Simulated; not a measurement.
# SnGe: the cost of one run

Computed with an electronic-structure code (DFT PBE, scalar-relativistic, plane waves, PAW, unless a step's input says otherwise).

**1. The starting structure**

The structure is tetragonal, space group I-4m2 (No. 119). Conventional cell: a = 5.577 Å, b = 5.577 Å, c = 3.045 Å, α = 90.00°, β = 90.00°, γ = 90.00°. Sn (site symmetry -4m2) is surrounded by 4 Ge at 2.89 Å and 2 Sn at 3.04 Å. Around Ge (site symmetry -4m2) lie 4 Sn at 2.89 Å and 2 Ge at 3.04 Å.

Coordinates:

```
Sn Ge
1.0
    -2.78871    2.78871    1.52232
     2.78871   -2.78871    1.52232
     2.78871    2.78871   -1.52232
Sn Ge
1 1
Direct
  0.25000 0.75000 0.50000
  0.00000 0.00000 0.00000
```

The start is an ordering of an alloy on its end members' structure types: elements ordered on the sites of the Sn type, Ge/Sn on Sn (I-4m2, No. 119).

**2. The guess as it stands, on a coarse mesh**

Contents of input.yaml:

```yaml
crystal:
  lattice:
    - [-2.78871079, 2.78871079, 1.52232496]
    - [2.78871079, -2.78871079, 1.52232496]
    - [2.78871079, 2.78871079, -1.52232496]
  atoms:
    - { symbol: Sn, position: [0.25, 0.75, 0.5] }
    - { symbol: Ge, position: [0.0, 0.0, 0.0] }
basis:
  ecutwfc: 420
kpoints:
  mp_grid: { grid: [6, 6, 6] }
hamiltonian:
  xc: pbe
scf:
  occupations: { method: gaussian, width: 0.1 }
  lower_state_search: "off"
output:
  forces: true
  stress: true
  eigenvalues: true
```

On the command line:

```
> dft run input.yaml --threads 1 --pin off --max-ram 2560MiB --backend cpu --events-out ev --progress --plain --runs-dir out
```

Q: Estimate wall time and peak memory on 1 thread of AMD EPYC (Zen 3), shared host.

About 4.2 s, with a peak of 0.36 GiB.
